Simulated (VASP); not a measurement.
Write the native input for VASP 6.6.1 that does the following.

- Task: single point
- Functional: PBE
- Potentials or basis: VASP PAW PBE potentials, release 64 (Si, Ge_d)
- Cutoff: 520 eV
- k mesh: 4 × 4 × 4
- Occupations: gaussian, width 0.01 eV
- Spin: no spin polarisation
- Dipole correction: no
- Further INCAR settings: ALGO = Normal; EDIFF = 1e-07; NBANDS = 26

The structure of SiGe lies in POSCAR:

```
SiGe
1.0
    3.9252813522      0.0000000000      0.0000000000
    0.0000000000      3.9305886222      0.0000000000
    0.0000000000      0.0000000000      5.5368564565
Si Ge
2 2
Direct
    0.7500000000      0.0000000000      0.8799877307
    0.2500000000      0.0000000000      0.1200122693
    0.2500000000      0.5000000000      0.3693836835
    0.7500000000      0.5000000000      0.6306163165
```

The cell was built by a generator and needn't be a form met in nature.

These files were run (other wordings do the same):

INCAR

```
  PREC = Accurate
  ENCUT = 520
  EDIFF = 1E-7
  ISMEAR = 0
  SIGMA = 0.01
  LREAL = False
  LASPH = True
  NELM = 100
  ALGO = Normal
  ISIF = 2
  LWAVE = False
  LCHARG = False
  GGA = PE
  NBANDS = 26
```

KPOINTS

```
Automatic mesh
0
Gamma
  4 4 4
```

Potentials or basis: VASP PAW PBE potentials, release 64 (Si, Ge_d).

The run is started by

```sh
$ cat potpaw_PBE.64/Si/POTCAR potpaw_PBE.64/Ge_d/POTCAR > POTCAR
$ mpirun -np 1 vasp_std > vasp.out
```

Results of the run:

```json
{
  "Pressure": "2.2 GPa",
  "Largest force": "0.090 eV/Å",
  "Band gap on the k mesh": "0.37 eV, indirect (least direct gap 0.58 eV)"
}
```

Wall time 60 s on 1 thread of Intel(R) Xeon(R) Platinum 8259CL CPU @ 2.50GHz (Skylake/Cascade Lake) (shared host), peak memory 0.21 GiB.
